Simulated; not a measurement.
**(001) slabs of rocksalt CaS: levels below vacuum by thickness and ending**

Calculated with an electronic-structure code (density functional theory, PAW, plane waves); no spin–orbit coupling unless a column names it. Both faces alike, 1×1 cell, over 10 Å of vacuum, atoms relaxed with PBEsol at the bulk lattice; levels by HSE06 on a 4×4×1 mesh. Either level can be a surface state, most often on bare faces.

```csv
ending,thickness as cut (Å),top filled level below vacuum (eV),lowest empty level below vacuum (eV),gap (eV),PBEsol gap (eV)
bare,14.1,5.43,2.01,3.41,2.23
bare,19.7,5.43,2.05,3.38,2.20
bare,25.3,5.43,2.06,3.37,2.19
```

The level positions are nearly converged even in the thinnest slab. The top filled level stays at 5.43 eV below vacuum, while the lowest empty level deepens only from 2.01 to 2.06 eV, and this accounts for the slight narrowing of the gap. Such weak thickness dependence is expected for rocksalt (001), where each plane holds equal numbers of cations and anions, so no macroscopic field builds up across the slab. The remaining drift probably reflects weak confinement of the empty state, which has mainly Ca character, whereas the filled edge derives from S 3p orbitals and is less sensitive to thickness.

PBEsol gives the same narrowing, so the trend does not depend on the hybrid functional. Even the HSE06 gaps, however, lie well below the known bulk gap of CaS, probably in part because the fixed share of screened exchange is too small for a weakly screening ionic solid. The convergence with thickness therefore supports the slab model, but not the absolute accuracy of the ionisation energy or electron affinity.

Timing: 12 timed runs behind this (inputs of 2 to 20 atoms) needed 1.9 s to 1.9 min of wall time each (median 6.2 s), on 7 to 8 threads of Arm Neoverse V2, plus one NVIDIA GB200 or GB300 GPU for 9 of the runs. The hosts were shared, so the times are rough. The program was a development build.
